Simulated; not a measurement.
## Vacancy on the O site of PbFCl-type AcClO

Method: PBEsol, scalar-relativistic; no spin polarisation; PAW, 600 eV, Γ-centred 2×2×2 mesh, 0.05 eV Gaussian smearing; PAW files: the program's generated set soft_2.

The compound is reported in the structure type of the start.

One O atom is removed from a 2×2×1 supercell (24 sites) at the volume of the relaxed crystal; the cell stays neutral and its atoms are relaxed. The perfect supercell:

```yaml
crystal:
  lattice:
    - [8.41787, 0.00000, 0.00000]
    - [0.00000, 8.41787, 0.00000]
    - [0.00000, 0.00000, 7.04076]
  atoms:
    - { symbol: Ac, position: [0.25000, 0.00000, 0.17947] }
    - { symbol: Ac, position: [0.00000, 0.25000, 0.82053] }
    - { symbol: O, position: [0.00000, 0.00000, 0.00000] }
    - { symbol: O, position: [0.25000, 0.25000, 0.00000] }
    - { symbol: Cl, position: [0.25000, 0.00000, 0.63158] }
    - { symbol: Cl, position: [0.00000, 0.25000, 0.36842] }
    - { symbol: Ac, position: [0.25000, 0.50000, 0.17947] }
    - { symbol: Ac, position: [0.00000, 0.75000, 0.82053] }
    - { symbol: O, position: [0.00000, 0.50000, 0.00000] }
    - { symbol: O, position: [0.25000, 0.75000, 0.00000] }
    - { symbol: Cl, position: [0.25000, 0.50000, 0.63158] }
    - { symbol: Cl, position: [0.00000, 0.75000, 0.36842] }
    - { symbol: Ac, position: [0.75000, 0.00000, 0.17947] }
    - { symbol: Ac, position: [0.50000, 0.25000, 0.82053] }
    - { symbol: O, position: [0.50000, 0.00000, 0.00000] }
    - { symbol: O, position: [0.75000, 0.25000, 0.00000] }
    - { symbol: Cl, position: [0.75000, 0.00000, 0.63158] }
    - { symbol: Cl, position: [0.50000, 0.25000, 0.36842] }
    - { symbol: Ac, position: [0.75000, 0.50000, 0.17947] }
    - { symbol: Ac, position: [0.50000, 0.75000, 0.82053] }
    - { symbol: O, position: [0.50000, 0.50000, 0.00000] }
    - { symbol: O, position: [0.75000, 0.75000, 0.00000] }
    - { symbol: Cl, position: [0.75000, 0.50000, 0.63158] }
    - { symbol: Cl, position: [0.50000, 0.75000, 0.36842] }
```

Question: What does it cost to form the vacancy, with the atom put into elemental O in its standard state?

Answer: 6.64 eV. So small a cell and so coarse a mesh can leave errors of tenths of an eV, and no charge states or corrections are included, none for the binding of the gas molecule. The vacancy's nearest images are 7.0 Å away.

The relaxed cell with the vacancy (pressure -0.3 GPa against 0.0 GPa without it; gap 0.50 eV against 4.18 eV):

```
CELL_PARAMETERS angstrom
8.41787 0.00000 0.00000
0.00000 8.41787 0.00000
0.00000 0.00000 7.04076
ATOMIC_POSITIONS crystal
Ac 0.25018 0.00000 0.17957
Ac 0.00000 0.25018 0.82043
O 0.00000 0.00000 0.00000
O 0.25155 0.25155 0.00000
Cl 0.24758 0.00000 0.63127
Cl 0.00000 0.24758 0.36873
Ac 0.24509 0.50000 0.18428
Ac 0.00000 0.74982 0.82043
O 0.00000 0.50000 0.99946
O 0.25155 0.74845 0.00000
Cl 0.25214 0.50000 0.63451
Cl 0.00000 0.75242 0.36873
Ac 0.74982 0.00000 0.17957
Ac 0.50000 0.24509 0.81572
O 0.50000 0.00000 0.00054
O 0.74845 0.25155 0.00000
Cl 0.75242 0.00000 0.63127
Cl 0.50000 0.25214 0.36549
Ac 0.75491 0.50000 0.18428
Ac 0.50000 0.75491 0.81572
O 0.74845 0.74845 0.00000
Cl 0.74786 0.50000 0.63451
Cl 0.50000 0.74786 0.36549
```

Question: Atom 4 (O) hops into the vacancy (2.98 Å between the ideal sites). What barrier does a climbing-image nudged elastic band with 3 inner images give?

Answer: 2.70 eV, with the band's forces under the loose tolerance of 0.08 eV/Å after 5 iterations. Energies along the band (eV): 0.00, 1.24, 2.70, 1.24, 0.00.

Question: With an assumed attempt frequency of 10¹³ s⁻¹, how often would the atom hop at 300 K and at 1000 K?

Answer: Rate = ν exp(−E/k_BT): at 300 K, exp(−2.70/0.0259) gives about 4 × 10⁻³³ s⁻¹, at 1000 K, exp(−2.70/0.0862) gives about 2 × 10⁻¹ s⁻¹. At 1000 K an error of 0.1 eV in the barrier is worth a factor of 3, at 300 K one of 50.

The band ran for 5 min on 8 threads of Arm Neoverse V2, on a shared host, peak memory 8.9 GiB.

Semilocal functionals underestimate band gaps, commonly by a third or more. No spin–orbit coupling, a notable omission for heavy elements. The k-mesh is coarse, so small energy differences aren't converged.
